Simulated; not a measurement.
input.yaml

```yaml
crystal:
  lattice:
    - [4.4610369998, 0.0, 0.0]
    - [-2.2305184999, 3.8633713691, 0.0]
    - [0.0, 0.0, 2.753621599]
  atoms:
    - { symbol: Ir, position: [0.0, 0.0, 0.0], spin: 1.0 }
    - { symbol: Ir, position: [0.3333333333, 0.6666666667, 0.5], spin: 1.0 }
    - { symbol: Ir, position: [0.6666666667, 0.3333333333, 0.5], spin: 1.0 }
hamiltonian:
  xc: r2scan
  pseudopotentials:
    kind: paw
    paw:
      Ir: "pseudopotentials/Ir.paw"
basis:
  ecutwfc: 500
  fft_grid_basis: typed
kpoints:
  mp_grid: { grid: [11, 11, 15], shift: [0, 0, 0] }
magnetization:
  spin_polarized: true
scf:
  occupations: { method: fermi_dirac, width: 0.05 }
output:
  stress: true
```

and its output:

```
Engine: dft, aarch64-unknown-linux-gnu
Pseudopotentials: kind: paw
Pseudopotential: Ir, paw, valence charge 17, recommended cutoff 500 eV (meta_gga) 
Functional definition: r2SCAN
  parameter k0 = 0.174
  parameter k1 = 0.065
  parameter a1 = 4.9479
  exchange = r2scan_x(k0 = k0, k1 = k1, a1 = a1)
  correlation = r2scan_c
Crystal: 3 atoms, lattice volume = 47.458 Å³
Basis set: ecut = 500 eV, 1181 PW (Γ), exchange–correlation on 144×144×96 points (64 copies of the dense FFT grid, shifted against one another)
Bands: 33, of which v1, the nominal top of the filled ones, is band 26 counted from 1 (25 counted from 0)
Symmetry: 24 space group operations
Space group: P6/mmm (ITA 191), of the structure as read, at distance tolerance 3.6e-5 Å
Magnetic group: BNS 191.233 (UNI 1463), of the structure as read, at distance tolerance 3.6e-5 Å
k-points: 128 of 1815
Non-local potential: Ir, projectors of the file, l = 0: 3, l = 1: 2, l = 2: 2, l = 3: 1
PAW form: soft (Blöchl's): semilocal exchange-correlation on the pseudo side does not see the compensation charge
PAW frozen core: Ir, regenerated for the run's functional (the file was generated under x = pbe(κ = 0.804, μ = 0.2195149727645171), c = pbe(β = 0.06672455060314922))
PAW one-centre angular grid: Ir, 590 points (default); XC on 160 Gauss nodes
Initial density: superposition of atomic densities (chi_scale 0.1, normalization cell)
Starting moments: Σ|m| = 3 μB on 3 of 3 sites
Initial wavefunctions: pseudopotential atomic-orbital guess
Functional: x = r2scan, c = r2scan; τ floored in thin density (d = 2e-4 eV/Å³)
iter 1 solved again at ethr=1.03e-3 eV; its pass at ethr=3.10e-3 eV (dr2=5.26e-1 eV) is discarded
SCF iter   1: F=—  HF=-35844.371886 eV  |F-HF|=—  |Δ(HF+E_count)|=         —  Δρ=2.72e-2 (↑2.72e-2 ↓2.14e-2)  dr2=6.50e-1  dr2_τ=1.61e-2  dr2_m=7.28e-2  M=2.127 μB ∫|m|=2.148 μB  β_m=1.00  ethr=1.03e-3  ⟨swp⟩=2.0  Hψ=44677  notcnv=0
Mixer restart at iter 1: flushing history
SCF iter   2: F=—  HF=-35844.395358 eV  |F-HF|=—  |Δ(HF+E_count)|=   2.35e-2  Δρ=1.45e-2 (↑1.45e-2 ↓1.24e-2)  dr2=2.07e-1  dr2_τ=6.06e-3  dr2_m=5.19e-3  M=1.988 μB ∫|m|=2.055 μB  β_m=0.96  ethr=1.03e-3  ⟨swp⟩=2.0  Hψ=13728  notcnv=0  κ⁻¹=1.0e0(r=1)
SCF iter   3: F=—  HF=-35844.721826 eV  |F-HF|=—  |Δ(HF+E_count)|=         —  Δρ=1.14e-2 (↑1.14e-2 ↓8.77e-3)  dr2=3.16e-2  dr2_τ=5.72e-3  dr2_m=2.67e-2  M=1.501 μB ∫|m|=1.601 μB  β_m=1.00  ethr=4.06e-4  ⟨swp⟩=2.9  Hψ=17755  notcnv=0  defer=250
...
SCF iter  25: F=—  HF=-35844.855995 eV  |F-HF|=—  |Δ(HF+E_count)|=   2.02e-5  Δρ=7.99e-5 (↑7.99e-5 ↓7.29e-5)  dr2=1.01e-7  dr2_τ=4.42e-7  dr2_m=2.46e-6  M=1.022 μB ∫|m|=1.065 μB  β_m=1.00  ethr=2.19e-10  ⟨swp⟩=3.6  Hψ=21485  notcnv=0  defer=235  κ⁻¹=1.7e-7(r=8)
SCF iter  26: F=—  HF=-35844.856039 eV  |F-HF|=—  |Δ(HF+E_count)|=   4.48e-5  Δρ=2.49e-5 (↑2.49e-5 ↓2.01e-5)  dr2=5.83e-8  dr2_τ=3.74e-8  dr2_m=2.10e-7  M=1.071 μB ∫|m|=1.116 μB  β_m=1.00  ethr=1.98e-10  ⟨swp⟩=4.0  Hψ=25274  notcnv=0  defer=236  κ⁻¹=1.6e-6(r=8)
SCF iter  27: F=—  HF=-35844.856034 eV  |F-HF|=—  |Δ(HF+E_count)|=   5.00e-6  Δρ=3.13e-5 (↑2.98e-5 ↓3.13e-5)  dr2=5.16e-9  dr2_τ=7.14e-8  dr2_m=4.02e-7  M=1.059 μB ∫|m|=1.103 μB  β_m=1.00  ethr=1.14e-10  ⟨swp⟩=3.0  Hψ=21998  notcnv=0  defer=235  κ⁻¹=4.9e-6(r=8)
SCF iter  28: F=—  HF=-35844.856039 eV  |F-HF|=—  |Δ(HF+E_count)|=   4.31e-6  Δρ=9.25e-6 (↑9.25e-6 ↓6.50e-6)  dr2=4.42e-9  dr2_τ=3.81e-9  dr2_m=2.46e-8  M=1.073 μB ∫|m|=1.118 μB  β_m=1.00  ethr=1.01e-11  ⟨swp⟩=4.0  Hψ=25491  notcnv=0  defer=236  κ⁻¹=1.6e-5(r=8)
SCF iter  29: F=—  HF=-35844.856038 eV  |F-HF|=—  |Δ(HF+E_count)|=   4.94e-7  Δρ=1.14e-5 (↑1.07e-5 ↓1.14e-5)  dr2=9.09e-10  dr2_τ=9.40e-9  dr2_m=5.30e-8  M=1.069 μB ∫|m|=1.114 μB  β_m=1.00  ethr=8.66e-12  ⟨swp⟩=3.0  Hψ=22071  notcnv=0  defer=236  κ⁻¹=3.4e-5(r=8)
SCF iter  30: F=—  HF=-35844.856038 eV  |F-HF|=—  |Δ(HF+E_count)|=   2.53e-7  Δρ=8.22e-6 (↑8.22e-6 ↓8.16e-6)  dr2=2.86e-10  dr2_τ=5.01e-9  dr2_m=2.91e-8  M=1.071 μB ∫|m|=1.116 μB  β_m=1.00  ethr=1.78e-12  ⟨swp⟩=3.0  Hψ=21921  notcnv=0  defer=236  κ⁻¹=2.0e-5(r=8)
SCF iter  31: F=—  HF=-35844.856039 eV  |F-HF|=—  |Δ(HF+E_count)|=   2.00e-7  Δρ=1.69e-6 (↑1.63e-6 ↓1.69e-6)  dr2=1.17e-11  dr2_τ=2.04e-10  dr2_m=1.19e-9  M=1.073 μB ∫|m|=1.118 μB  β_m=1.00  ethr=1.00e-12  ⟨swp⟩=4.0  Hψ=24136  notcnv=0  defer=236  κ⁻¹=2.1e-6(r=8)
SCF iter  32: F=—  HF=-35844.856039 eV  |F-HF|=—  |Δ(HF+E_count)|=   8.09e-9  Δρ=1.38e-6 (↑1.33e-6 ↓1.38e-6)  dr2=2.71e-10  dr2_τ=1.40e-10  dr2_m=7.71e-10  M=1.074 μB ∫|m|=1.119 μB  β_m=1.00  ethr=1.00e-12  ⟨swp⟩=1.0  Hψ=27120  notcnv=0  κ⁻¹=1.1e-7(r=8)
SCF iter  33: F=-35844.856039 eV  HF=-35844.856039 eV  |F-HF|=0.00e0  |Δ(HF+E_count)|=   3.88e-9  Δρ=2.78e-7 (↑2.78e-7 ↓1.83e-7)  dr2=2.97e-11  dr2_τ=3.88e-12  dr2_m=1.84e-11  M=1.074 μB ∫|m|=1.119 μB  ethr=1.00e-12  ⟨swp⟩=3.0  Hψ=22612  notcnv=0
SCF 1 converged in 33 iterations: F = -35844.856039 eV  dr2 = 2.97e-11
at 3 of the mixer's solves, the last at iteration 16, it left a direction of its history that read negative out of its fit and stepped the other way along it
this state was not tested for a lower state beside it, because the mixer in use, unlike msr1, does not test its closes by its own steps (another_mixer; see scf.mixing.algorithm and scf.lower_state_search)
SCF converged after 33 iterations
Magnetization: 1.0740 μB (26.0370 up, 24.9630 down)
Absolute magnetization: 1.1192 μB (∫|ρ↑−ρ↓|, with the PAW one-centre terms)
Spin contamination: 0.0105 ħ² per cell (⟨S²⟩ above its minimum at these occupations)
Per-site moments (μB) at R_I (Å): [(0.4090603782281576, 1.1358689095875), (0.31795611744130375, 1.0624271264955034), (0.3179561174413038, 1.0624271264955034)]
Free energy (F): -35844.856039 eV
Harris-Foulkes:  -35844.856039 eV  (|F-HF|=0.00e0)
Internal energy: -35844.819073 eV  (E = F + TS)
E sigma→0 (E₀):  -35844.837556 eV
Entropy (-TS):   -0.036965 eV (-12.322 meV/atom)
Fermi energy:    22.163099 eV
--- Per-component energies (eV) ---
  E_band       = -449.989762
  E_kinetic    = 1860.698231
  E_local      = -3612.244115  (includes V_loc(G=0)·N_el)
  E_nonlocal   = 222.629366
  E_hartree    = 1364.731311
  E_xc         = -761.604304
  E_vxc        = -993.794583  (∫ρ·V_xc dr)
  E_paw        = -27748.727222  (= ΣΔE_a)
  E_vpaw       = -718.649008  (= ΣTr[D̂ρ^β])
  E_aug_tail   = -0.000044  (compensation charges beyond the density's cutoff)
  E_vtau       = 61.907793  (kinetic-family band-sum trace: ∫τ·v_τ [+ j·A + Jᵃ·Aᵃ] dr)
  E_ewald      = -7169.351615
  E_core_change = -0.950681  (= ΣΔE_core)
  E_smearing   = -0.036965  (= −TS)
  E_closure    = 0.000000  (closes the sum)
  Σ components = -35844.856039   (vs F -35844.856039, Δ=0.00e0)
--- Stress (GPa, compression-positive) ---
      -22.510213       0.000000       0.000000
        0.000000     -22.510213       0.000000
        0.000000       0.000000     -19.466263
  P = ⅓ Tr σ = -21.4956 GPa (-214.956 kbar)
```

A run of the r2SCAN equation of state behind this (3 atoms in its input) needed 20 s of wall time on 2 threads of Intel Xeon 6975P-C (Granite Rapids), with a peak memory of 0.69 GiB. Launch command: `dft run input.yaml --threads 2 --pin off --max-ram 6144MiB --backend cpu --events-out ev --progress --plain --runs-dir out`. The host was shared, and the program was a development build.
